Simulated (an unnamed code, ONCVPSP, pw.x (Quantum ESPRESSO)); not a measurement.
From atom to crystal: ONCV potential for B

```
Element                 : B
Generator               : ONCVPSP 4.0.1.1 (patched build)
Type                    : optimised norm-conserving Vanderbilt (ONCV)
Functional              : PBEsol
Relativity              : scalar-relativistic
Frozen core             : [He]
Valence charge          : 3
Reference configuration : 2s2 2p1
Partial waves           : 2s: rc 1.70 bohr, ncon 4, nbas 9, qcut 3.9 1/bohr, local; 2p: rc 2.40 bohr, ncon 3, nbas 6, qcut 6.2 1/bohr, 2 projectors, debl 1.9 Ha; d scattering state at 0.03 Ha: rc 2.15 bohr, ncon 3, nbas 7, qcut 4.4 1/bohr, 3 projectors, debl 1.9 Ha
Local potential         : the s channel
Core correction         : Teter function, fcfact 4.75, rcfact 1.4
```

Atomic tests: cutoffs needed: 10 Ha and 55 Ha (the cutoffs (Ha) at which the residual kinetic energy of the hardest occupied pseudo-wave falls to 1 and 0.1 mHa per electron); ghost test: no bound ghost flagged; no localised positive-energy state flagged; largest excitation error: +117 meV (all-electron minus pseudo) for 2s1 2p0, out of 4 test configurations.

Crystal test: sc B in pw.x 7.5, no spin, 17³ k-points, Fermi–Dirac smearing 0.01 Ry, cutoffs 130/520 Ry. The reference is all-electron LAPW (unnamed code) with the same functional, mesh and smearing; V0 and B0 come from Birch–Murnaghan fits to the pressures at five volumes. Errors are pseudo minus all-electron; Δ is the rms difference of the E(V) curves that follow from these fits, minima aligned, over ±6 % about the mean V0. Mesh and smearing are coarse, so the numbers serve the comparison and aren't converged zero-temperature values; the lattice is a test structure that the element need not adopt.

All-electron: a0 = 1.878 Å (V0 = 6.62 Å³/atom), B0 = 241.4 GPa.

**Question.** How far does the potential miss the all-electron equation of state?

**Answer.** mean pressure error (GPa): -9.84; a0 (Å): 1.851; a0 error (%): -1.45; B0 error (%): +0.8; Δ (meV/atom): 15.1. The largest radius (2.40 bohr) exceeds half the bond length (1.78 bohr), so the spheres overlap, which is one possible source of error among others. This is a poor potential for the solid.

```json
{"V (Å³/atom)": "6.318", "P all-electron (GPa)": "12.42", "P pseudo (GPa)": "0.84"}
{"V (Å³/atom)": "6.485", "P all-electron (GPa)": "5.34", "P pseudo (GPa)": "-5.27"}
{"V (Å³/atom)": "6.651", "P all-electron (GPa)": "-0.97", "P pseudo (GPa)": "-10.72"}
{"V (Å³/atom)": "6.817", "P all-electron (GPa)": "-6.59", "P pseudo (GPa)": "-15.57"}
{"V (Å³/atom)": "6.984", "P all-electron (GPa)": "-11.59", "P pseudo (GPa)": "-19.88"}
```

**Question.** At the middle volume, how do free energy and pressure move when the wave cutoff is lowered (ecutrho kept at four times it)?

**Answer.**

```
cutoff (Ry)  shift of F (meV/atom)  shift of P (GPa)
         58                   +5.1             -0.04
         78                   +3.5             +0.14
        104                   +0.6             +0.07
```

The run at the middle volume (165 k-points, 5 iterations) took about 16 s on one core of a shared host (Neoverse-N1, 64 threads, 124 GiB, load 59).
